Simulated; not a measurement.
## Ga4As3P and its competing phases

Computed with DFT PBE, scalar-relativistic, plane waves, PAW. All cells share a 420 eV cutoff and Γ-centred k meshes spaced at most about 0.3 Å⁻¹ (2π included). No spin polarisation.

Formation energies are uncorrected and refer to the elements' standard structures at the same level. The references include black phosphorus.

These are static total energies at zero pressure. The reference forms of As and P are held partly by dispersion forces, which this level lacks.

The competitors are the elements and 4 reference phases of this chemical system (from databases or known types: AsP, Ga2AsP, GaAs, GaP), relaxed at the same level; other known phases may be missing.

The candidate was reached from: P and As ordered on zinc blende sites.

```cif
data_structure
_symmetry_space_group_name_H-M 'P-4m2'
_symmetry_Int_Tables_number 115
_cell_length_a 4.0189
_cell_length_b 4.0189
_cell_length_c 11.3713
_cell_angle_alpha 90.000
_cell_angle_beta 90.000
_cell_angle_gamma 90.000
_cell_volume 183.66
loop_
_atom_site_label
_atom_site_type_symbol
_atom_site_symmetry_multiplicity
_atom_site_Wyckoff_symbol
_atom_site_fract_x
_atom_site_fract_y
_atom_site_fract_z
_atom_site_occupancy
Ga1 Ga 2 g 0.50000 0.00000 0.61815 1
Ga2 Ga 2 g 0.00000 0.50000 0.87260 1
P1 P 1 d 0.00000 0.00000 0.50000 1
As1 As 1 a 0.00000 0.00000 0.00000 1
As2 As 2 f 0.50000 0.50000 0.25457 1
```

Question: Where does it stand against these competitors?

Answer: Not stable. Its formation energy is -0.366 eV/atom. The lowest competing mixture at this composition is this:

| phase | space group | source | share of atoms | ΔE_f (eV/atom) |
| --- | --- | --- | --- | --- |
| GaAs | F-43m (No. 216) | COD | 0.7500 | -0.352 |
| GaP | F-43m (No. 216) | Materials Project | 0.2500 | -0.432 |

The mixture lies at -0.372 eV/atom, and the candidate lies 6 meV/atom above it. The candidate matches no cell in the subsets of the Crystallography Open Database and the Materials Project at hand. That margin is within the range where metastable phases are often made. Whether it is a true minimum wasn't tested by phonons.
